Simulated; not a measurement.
Method: DFT PBE, scalar-relativistic, plane waves, PAW. Settings: cutoff 420 eV, Γ-centred meshes spaced at most about 0.3 Å⁻¹, and about 0.25 Å⁻¹ or finer for metals (2π included), Gaussian smearing. No spin polarisation.

Each guess is relaxed in cell and atoms at zero pressure, on a coarse mesh first where it starts far from rest and then on a converged one. The steps can't lower the symmetry of the start, but it can rise. Energies are static (0 K, no zero-point motion).

Two unrelaxed guesses for Be2ZnTe2Se:

A.

```
Be Zn Te Se
1.0
     3.61083    0.00000    0.00000
     0.00000    3.61083    0.00000
     0.00000    0.00000    9.88900
Be Zn Te Se
2 1 2 1
Direct
  0.50000 0.00000 0.79618
  0.00000 0.50000 0.20382
  0.50000 0.50000 0.00000
  0.50000 0.00000 0.33952
  0.00000 0.50000 0.66048
  0.00000 0.00000 0.00000
```

B.

```
Be Zn Te Se
1.0
     2.83264   -4.71580    0.00000
     2.83264    4.71580    0.00000
     0.00000    0.00000    4.56319
Be Zn Te Se
2 1 2 1
Direct
  0.66418 0.33582 0.00000
  0.33582 0.66418 0.00000
  0.00000 0.00000 0.00000
  0.50000 0.00000 0.50000
  0.00000 0.50000 0.50000
  0.50000 0.50000 0.50000
```

Problem. Do they relax into the same structure? If not, which is lower?

Solution. No. A ends lower, by 0.31 eV/atom. A: P-4m2 at 21.5 Å³/atom → P-4m2 at 25.8 Å³/atom; B: Cmmm at 20.3 Å³/atom → Cmmm at 22.6 Å³/atom. Counting Se or Te atoms around Be and Zn (for each partner element, those within 1.25 times its shortest distance or 1.15 times the sum of covalent radii, where it is the nearest in units of that sum or under 1.3; a plus sign parts groups by distance over the sum of covalent radii; the shortest distance is added where it exceeds 1.18 times the sum of covalent radii), the end of A has Be 5, Zn 4 and the end of B has Be 2+4, Zn 4 from 3.5 Å. End of A. Conventional cell: a = 3.598 Å, c = 11.938 Å. Around Be lie 1 Te at 2.43 Å, 4 Te at 2.67 Å and 4 Be at 3.02 Å; around Zn lie 4 Se at 2.54 Å; Te has 1 Be at 2.43 Å and 4 Be at 2.67 Å; Se has 4 Zn at 2.54 Å. End of B. Conventional cell: a = 6.210 Å, b = 13.071 Å, c = 3.339 Å. Be is surrounded by 2 Se at 2.29 Å, 4 Te at 2.84 Å, 1 Be at 3.14 Å, 2 Be at 3.34 Å and 2 Zn at 3.48 Å; Zn has 2 Zn at 3.34 Å, 4 Be at 3.48 Å and 4 Se at 3.53 Å; around Te lie 4 Be at 2.84 Å, 2 Te at 3.10 Å, 2 Te at 3.34 Å and 2 Se at 3.62 Å; Se is surrounded by 4 Be at 2.29 Å, 2 Se at 3.34 Å, 4 Zn at 3.53 Å and 4 Te at 3.62 Å.

Ends held by symmetry can be saddle points. Neither end is the lowest form computed: that has space group I4/mmm (No. 139) and lies 210 meV/atom below the better end. Weakly bound directions are ill-defined at this level, which has no dispersion term (P-4m2), and this can change margins and order among such cells. Spin–orbit coupling, which can matter for Te, is left out. Some candidate types were left out of the draw beforehand, so a known form may be missing.
